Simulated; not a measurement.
Input and command of a plane-wave DFT calculation:

```yaml
crystal:
  lattice:
    - [0.0, 3.9907969815, 3.9907969815]
    - [3.9907969815, 0.0, 3.9907969815]
    - [3.9907969815, 3.9907969815, 0.0]
  atoms:
    - { symbol: Te, position: [0.0, 0.0, 0.0] }
    - { symbol: Se, position: [0.5, 0.5, 0.5] }
    - { symbol: Se, position: [0.25, 0.25, 0.25] }
    - { symbol: Se, position: [0.75, 0.75, 0.75] }
basis:
  ecutwfc: 420
kpoints:
  mp_grid: { grid: [4, 4, 4] }
hamiltonian:
  xc: pbe
scf:
  occupations: { method: gaussian, width: 0.1 }
  lower_state_search: "off"
output:
  forces: true
  stress: true
  eigenvalues: true
```

```bash
dft run input.yaml --threads 1 --pin off --max-ram 2560MiB --backend cpu --events-out ev --progress --plain --runs-dir out
```

Processor: Intel(R) Xeon(R) Platinum 8259CL CPU @ 2.50GHz (Skylake/Cascade Lake), 1 thread, on a host shared with other jobs.

Problem. Estimate time, memory and problem size.

Solution. About 3.8 s on 1 thread of Intel(R) Xeon(R) Platinum 8259CL CPU @ 2.50GHz (Skylake/Cascade Lake) (shared host), peak memory 0.43 GiB. It solves 39 bands at 8 k points (the mesh reduced by the symmetry that the task leaves, which can be less than the crystal's) with about 2445 plane waves, in 7 SCF iterations.
